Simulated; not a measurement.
**Zn2TeS: a single-point run**

The task is a single-point run on Zn2TeS. The structure is shown as the input types it. The cell is built on a prototype (ordering on zincblende) and needn't be the phase found in nature.

Program: an electronic-structure code. Level of theory: density functional or hybrid calculation with the settings of its input, plane waves (as first typed). These are calculated values, not measurements.

6 further runs of the same task are left out: 1 for a known fault of the program, 5 that didn't finish.

## (1) The starting structure

The structure is tetragonal, space group P-4m2 (No. 115). Conventional cell: a = 4.082 Å, b = 4.082 Å, c = 5.724 Å, α = 90.00°, β = 90.00°, γ = 90.00°. S (site symmetry -4m2) has 4 Zn at 2.39 Å as nearest neighbours. Zn (site symmetry 2mm) is surrounded by 2 S at 2.39 Å and 2 Te at 2.60 Å. Te (site symmetry -4m2) has 4 Zn at 2.60 Å as nearest neighbours.

Coordinates:

```xyz
4
Lattice="4.0825 0.0000 0.0000 0.0000 4.0825 0.0000 0.0000 0.0000 5.7243" Properties=species:S:1:pos:R:3 pbc="T T T"
S     0.0000    0.0000    0.0000
Zn    0.0000    2.0412    4.4726
Te    2.0412    2.0412    2.8622
Zn    2.0412    0.0000    1.2517
```

## (2) The calculation

input.yaml

```yaml
crystal:
  lattice:
    - [4.0824694091, 0.0, 0.0]
    - [0.0, 4.0824694091, 0.0]
    - [0.0, 0.0, 5.7243019582]
  atoms:
    - { symbol: S, position: [0.0, 0.0, 0.0] }
    - { symbol: Zn, position: [0.0, 0.5, 0.7813421481] }
    - { symbol: Te, position: [0.5, 0.5, 0.5] }
    - { symbol: Zn, position: [0.5, 0.0, 0.2186578519] }
kpoints:
  mp_grid: { grid: [2, 4, 6] }
hamiltonian:
  xc: pbe
scf:
  occupations: { method: fixed }
  n_extra_bands: 5
output:
  forces: true
  stress: true
  eigenvalues: true
```

Command:

```
$ dft run input.yaml --threads 4 --pin off --max-ram 3686MiB --backend cpu --events-out ev --progress --plain --runs-dir out
```

**Question.** How will this run end, and is anything wrong with its input?

The program finished normally, with warnings (symmetry narrowed by mesh). Its log warns: «crystal.symmetry: narrowed to the stabiliser of the k-point mesh — unitary ops 8 → 4; excluded 4 operations that carry a point of the 2×4×6 mesh (shift [0, 0 ...»

The suspect setting: kpoints.mp_grid.grid is [2, 4, 6]. Unequal divisions along equivalent axes break the crystal's symmetry in the sampling.

Run again and compare: set kpoints.mp_grid.grid to [4, 4, 4].

Of two timed runs behind this (inputs of 4 atoms), the shorter took 2.5 s of wall time and the longer 2.8 s, on 4 threads (processor not recorded). Among them: PBE single point, 2.5 s. The program was a development build.
